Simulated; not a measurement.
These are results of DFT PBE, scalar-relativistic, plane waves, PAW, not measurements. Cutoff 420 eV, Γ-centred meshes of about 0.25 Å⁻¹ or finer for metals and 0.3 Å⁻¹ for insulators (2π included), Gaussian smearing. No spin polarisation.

A search over trial structures of HfNb₃O₃ gave this relaxed cell.

```cif
data_structure
_symmetry_space_group_name_H-M 'Cm'
_symmetry_Int_Tables_number 8
_cell_length_a 6.7947
_cell_length_b 6.7865
_cell_length_c 5.6174
_cell_angle_alpha 90.000
_cell_angle_beta 126.651
_cell_angle_gamma 90.000
_cell_volume 207.82
loop_
_atom_site_label
_atom_site_type_symbol
_atom_site_symmetry_multiplicity
_atom_site_Wyckoff_symbol
_atom_site_fract_x
_atom_site_fract_y
_atom_site_fract_z
_atom_site_occupancy
Hf1 Hf 2 a 0.62066 0.50000 0.03733 1
Nb1 Nb 2 a 0.96068 0.50000 0.88858 1
Nb2 Nb 4 b 0.02173 0.21164 0.46724 1
O1 O 4 b 0.88492 0.20609 0.71633 1
O2 O 2 a 0.35911 0.50000 0.13485 1
```

Task: Is this structure dynamically stable?

Result: As far as tested, yes. The phonons at Γ show no imaginary mode. (Phonon run: 8×8×8 k mesh, Gaussian smearing of 0.10 eV.) After random moves of the atoms it relaxes back. Other q points weren't tested. The optical modes at Γ run from 99 to 589 cm⁻¹. Around Hf lie 3 O at 2.08–2.15 Å, 7 Nb at 2.89–3.21 Å and 2 Nb at 3.51 Å; around Nb on a site of symmetry m lie 3 O at 2.14–2.18 Å, 2 Nb at 2.85 Å, 1 Hf at 2.89 Å, 2 Nb at 3.28 Å, 2 Hf at 3.51 Å and 4 Nb at 3.52–3.60 Å; Nb on a site of symmetry 1 has 3 O at 2.06–2.09 Å, 2 Nb at 2.85–2.87 Å and 3 Hf at 3.04–3.21 Å; O on a site of symmetry 1 is surrounded by 3 Nb at 2.06–2.14 Å and 1 Hf at 2.08 Å; 1 more site not described.

Spin–orbit coupling, which can matter for Hf, is left out. An odd number of electrons in the primitive cell allows no gap without spin; a larger cell or a magnetic state could open one. The cell is a metal run without spin; a magnetic state may lie lower. Phonons of metals hang on the k mesh and the smearing.

Wall times, where recorded: PBE cell relaxation (7 atoms), 8.2 min on one thread; PBE phonon run, 16 min on 3 threads. They ran on Intel Xeon at 2.7 GHz. Launch command of the longer: `dft run input.yaml --threads 3 --pin off --max-ram 7680MiB --backend cpu --events-out ev --progress --plain --runs-dir out`. The times give a sense of scale, and aren't a controlled comparison. The hosts were shared, so the times are rough. The program was a development build.
